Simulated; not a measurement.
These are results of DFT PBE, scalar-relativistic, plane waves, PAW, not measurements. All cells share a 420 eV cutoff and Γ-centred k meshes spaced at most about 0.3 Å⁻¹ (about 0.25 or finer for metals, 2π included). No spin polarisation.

These are static total energies at zero pressure.

Question: Which of these relaxed structures of BaY2 is the lowest in energy?
A.

```
Ba Y
1.0
     6.11491    0.00000    0.00000
    -3.05745    5.29567    0.00000
     0.00000    0.00000    3.58045
Ba Y
1 2
Direct
  0.00000 0.00000 0.00000
  0.66667 0.33333 0.69880
  0.33333 0.66667 0.30120
```

B.

```
Ba Y
1.0
    -1.89672    2.60233    5.87301
     1.89672   -2.60233    5.87301
     1.89672    2.60233   -5.87301
Ba Y
1 2
Cartesian
  0.0000 0.0000 0.0000
  0.0000 0.0000 7.9786
  0.0000 0.0000 3.7674
```

C.

```
Ba Y
1.0
     6.38382    0.00000    0.00000
     0.00000    6.38382    0.00000
     0.00000    0.00000    6.20939
Ba Y
2 4
Direct
  0.00000 0.00000 0.00000
  0.50000 0.50000 0.50000
  0.32849 0.32849 0.00000
  0.17151 0.82849 0.50000
  0.67151 0.67151 0.00000
  0.82849 0.17151 0.50000
```

Answer: B. The next of these, A, lies 51 meV/atom higher. Forms: B Immm; A P-3m1; C P4_2/mnm. Counting all near atoms (those within 1.25 times the shortest distance at each site; a plus sign parts nearer from farther groups): B has Ba 12, Y 12; A has Ba 8+6, Y 14; C has Ba 2+4, Y 2+2. All come from invented guesses. Even the lowest of the cells shown lies +0.24 eV/atom against the elements.

Cells relaxed within their symmetry can be saddle points. Some types were kept out of the candidates beforehand, so the set may lack a known form.
